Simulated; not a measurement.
Method: DFT PBE, scalar-relativistic, plane waves, PAW. All cells share a 420 eV cutoff and Γ-centred k meshes spaced at most about 0.3 Å⁻¹ (2π included). No spin polarisation.

All energies are static (0 K, no zero-point motion).

Two relaxed structures of Be2CdS3:

A.

```yaml
crystal:
  lattice:
    - [-1.80789, 5.50375, 2.64935]
    - [1.80789, -5.50375, 2.64935]
    - [1.80789, 5.50375, -2.64935]
  atoms:
    - { symbol: Be, position: [0.67372, 0.00157, 0.67215] }
    - { symbol: Be, position: [0.32942, 0.00157, 0.32785] }
    - { symbol: Cd, position: [0.00901, 0.00901, 0.00000] }
    - { symbol: S, position: [0.09134, 0.28107, 0.81027] }
    - { symbol: S, position: [0.47079, 0.28107, 0.18973] }
    - { symbol: S, position: [0.67571, 0.17571, 0.50000] }
```

B.

```yaml
crystal:
  lattice:
    - [3.17933, -5.56880, 0.00000]
    - [3.17933, 5.56880, 0.00000]
    - [-1.93300, 0.00000, 5.97343]
  atoms:
    - { symbol: Be, position: [0.41190, 0.58034, 0.50050] }
    - { symbol: Be, position: [0.58034, 0.41190, 0.00050] }
    - { symbol: Be, position: [0.26342, 0.74526, 0.00273] }
    - { symbol: Be, position: [0.74526, 0.26342, 0.50273] }
    - { symbol: Cd, position: [0.90753, 0.08309, 0.98977] }
    - { symbol: Cd, position: [0.08309, 0.90753, 0.48978] }
    - { symbol: S, position: [0.04400, 0.26248, 0.40709] }
    - { symbol: S, position: [0.50057, 0.65880, 0.85997] }
    - { symbol: S, position: [0.65880, 0.50057, 0.35997] }
    - { symbol: S, position: [0.26248, 0.04400, 0.90709] }
    - { symbol: S, position: [0.42143, 0.87121, 0.36494] }
    - { symbol: S, position: [0.87121, 0.42143, 0.86494] }
```

Question: Which form is favoured at zero pressure, and by what margin per atom?

Answer: A is lower, by 7 meV/atom. A has Be and Cd ordered on zinc blende sites, space group Imm2 (No. 44), 17.6 Å³/atom and a gap of 2.68 eV on its mesh; B has Be and Cd ordered on zinc blende sites, space group Cc (No. 9), 17.6 Å³/atom and a gap of 3.02 eV. In A, around Be lie 4 S at 2.11–2.16 Å; Cd is surrounded by 4 S at 2.53–2.54 Å; S on a site of symmetry m is surrounded by 3 Be at 2.12–2.16 Å and 1 Cd at 2.54 Å; 1 more site not described. In B, around Be on its first site lie 4 S at 2.09–2.16 Å; around Cd lie 4 S at 2.51–2.53 Å; around S on its first site lie 2 Be at 2.09–2.10 Å and 2 Cd at 2.51–2.53 Å; 3 more sites not described. Both come from invented guesses. The lowest form computed isn't among them: it has Be and Cd ordered on wurtzite sites, space group Cmc2_1 (No. 36), 17.5 Å³/atom and lies 21 meV/atom below the best shown.

Kohn–Sham gaps at this level usually fall short of measured ones. Cells relaxed within their symmetry can be saddle points. Some candidate types were left out of the draw beforehand, so a known form may be missing.
